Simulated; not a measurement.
All numbers below come from DFT PBE, scalar-relativistic, plane waves, PAW. All cells share a 420 eV cutoff and Γ-centred k meshes spaced about 0.3 Å⁻¹ or finer (0.25 for metals, 2π included). No spin polarisation in the final relaxations.

Temperature and zero-point effects are left out. All come from trial cells, and lower structures may exist.

Question: Order these relaxed structures of Al2GaN3 by energy, lowest first, with the energy over the lowest of them.
A. Space group Imm2 (No. 44), orthorhombic, a = 3.149 Å, b = 9.445 Å, c = 4.447 Å. Al has 4 N at 1.90–1.91 Å; around Ga lie 4 N at 1.96–1.98 Å; N on a site of symmetry m is surrounded by 3 Al at 1.90–1.91 Å and 1 Ga at 1.98 Å; N on a site of symmetry mm2 is surrounded by 2 Al at 1.90 Å and 2 Ga at 1.96 Å.
B. Space group Cmc2_1 (No. 36), orthorhombic, a = 9.473 Å, b = 5.466 Å, c = 5.103 Å. Al is surrounded by 4 N at 1.90–1.91 Å; Ga has 4 N at 1.97–1.98 Å; N on a site of symmetry 1 is surrounded by 3 Al at 1.90–1.91 Å and 1 Ga at 1.97 Å; around N on a site of symmetry m lie 2 Al at 1.90 Å and 2 Ga at 1.97–1.98 Å.

Answer: B (0 meV/atom), A (14 meV/atom). Forms: B Al and Ga ordered on wurtzite sites, Cmc2_1; A Al and Ga ordered on zinc blende sites, Imm2. Counting N atoms around Al and Ga (those within 1.25 times the shortest such distance or 1.15 times the sum of covalent radii): B has Al 4, Ga 4; A has Al 4, Ga 4.

Cells relaxed within their symmetry can be saddle points. Some types were kept out of the candidates beforehand, so the set may lack a known form.

Timing: 4 of the runs behind this (PBE cell relaxation; inputs of 6 to 12 atoms) took 40 s to 4 min of wall time each, on one thread of Arm Neoverse N1. Launch command: `dft run input.yaml --threads 1 --pin off --max-ram 2560MiB --backend cpu --events-out ev --progress --plain --runs-dir out`. The hosts were shared, and the program was a development build.
